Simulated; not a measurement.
# Sr, hcp: geometry optimisation

Computed with an electronic-structure code, DFT, PBE, plane waves (420 eV) with PAW, scalar-relativistic.

k-point mesh 9×9×5, Fermi-Dirac smearing 0.1 eV, no spin polarisation. Cell and atoms relax.

Starting structure:

```xyz
2
Lattice="4.3025 0.0000 0.0000 -2.1513 3.7261 0.0000 0.0000 0.0000 7.0260" Properties=species:S:1:pos:R:3 pbc="T T T"
Sr    0.0000    2.4841    1.7565
Sr    2.1513    1.2420    5.2695
```

**Question.** What cell does the relaxation end in?

**Answer.** P6_3/mmc with a = 4.272 Å, c = 6.999 Å (c/a = 1.639); 55.30 Å³ per atom against 56.32 at the start (-1.8 %).

**Question.** How much energy does the relaxation gain?

**Answer.** 0.7 meV per atom.

Path of the relaxation (the plane waves are chosen anew near the end, which can shift the energy a little):

```
step  E − E(final) (meV/atom)  V (Å³/atom)  P (GPa)  max force (eV/Å)
   0                     0.67       56.319    -0.20             0.000
   1                     0.29       55.973    -0.13             0.000
   2                    -0.01       55.302     0.00             0.000
   3                     0.00       55.302     0.00             0.000
```

Timing: the PBE relaxation behind this (2 atoms in its input) took 21 s of wall time on one thread of Intel Xeon Platinum 8259CL (Skylake/Cascade Lake). Command: `dft run input.yaml --threads 1 --pin off --max-ram 3584MiB --backend cpu --events-out ev --progress --plain --runs-dir out`. The host was shared with other jobs. The program was a development build.
